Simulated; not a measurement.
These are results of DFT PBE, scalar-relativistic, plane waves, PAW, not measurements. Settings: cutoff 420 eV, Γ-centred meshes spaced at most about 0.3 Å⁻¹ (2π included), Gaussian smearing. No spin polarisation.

Temperature and zero-point effects are left out.

Two relaxed structures of Zn4SO3:

A.

```yaml
crystal:
  lattice:
    - [4.82028, 0.00000, 0.00000]
    - [0.00000, 4.82028, 0.00000]
    - [0.00000, 0.00000, 4.82028]
  atoms:
    - { symbol: Zn, position: [0.72936, 0.72936, 0.27064] }
    - { symbol: Zn, position: [0.72936, 0.27064, 0.72936] }
    - { symbol: Zn, position: [0.27064, 0.72936, 0.72936] }
    - { symbol: Zn, position: [0.27064, 0.27064, 0.27064] }
    - { symbol: S, position: [0.00000, 0.00000, 0.00000] }
    - { symbol: O, position: [0.00000, 0.50000, 0.50000] }
    - { symbol: O, position: [0.50000, 0.00000, 0.50000] }
    - { symbol: O, position: [0.50000, 0.50000, 0.00000] }
```

B.

```yaml
crystal:
  lattice:
    - [3.32449, 0.00000, 0.00000]
    - [0.00000, 3.32449, 0.00000]
    - [0.00000, 0.00000, 8.69189]
  atoms:
    - { symbol: Zn, position: [0.00000, 0.00000, 0.77437] }
    - { symbol: Zn, position: [0.50000, 0.50000, 0.00000] }
    - { symbol: Zn, position: [0.00000, 0.00000, 0.22563] }
    - { symbol: Zn, position: [0.50000, 0.50000, 0.50000] }
    - { symbol: S, position: [0.00000, 0.00000, 0.50000] }
    - { symbol: O, position: [0.00000, 0.00000, 0.00000] }
    - { symbol: O, position: [0.50000, 0.50000, 0.23215] }
    - { symbol: O, position: [0.50000, 0.50000, 0.76785] }
```

Question: Which form is favoured at zero pressure, and by what margin per atom?

Answer: A is lower, by 236 meV/atom. A has S and O ordered on zinc blende sites, space group P-43m (No. 215), 14.0 Å³/atom and a gap of 0.43 eV on its mesh; B has S and O ordered on rock salt sites, space group P4/mmm (No. 123), 12.0 Å³/atom and a gap of 0.40 eV. Counting O or S atoms around Zn (for each partner element, those within 1.25 times its shortest distance or 1.15 times the sum of covalent radii, where it is the nearest in units of that sum or under 1.3; a plus sign parts groups by distance over the sum of covalent radii; a slash parts the counts of unlike sites), A has Zn 4 and B has Zn 2+4/4+2. The lower one is the more open, so pressure narrows the difference. Both come from invented guesses. The lowest form computed isn't among them: it has S and O ordered on zinc blende sites, space group P-4m2 (No. 115), 14.0 Å³/atom and lies 10 meV/atom below the best shown.

Kohn–Sham gaps at this level usually fall short of measured ones. Cells relaxed within their symmetry can be saddle points. Some structure types and database cells were kept out of the candidates from the start, so a known form may be missing.
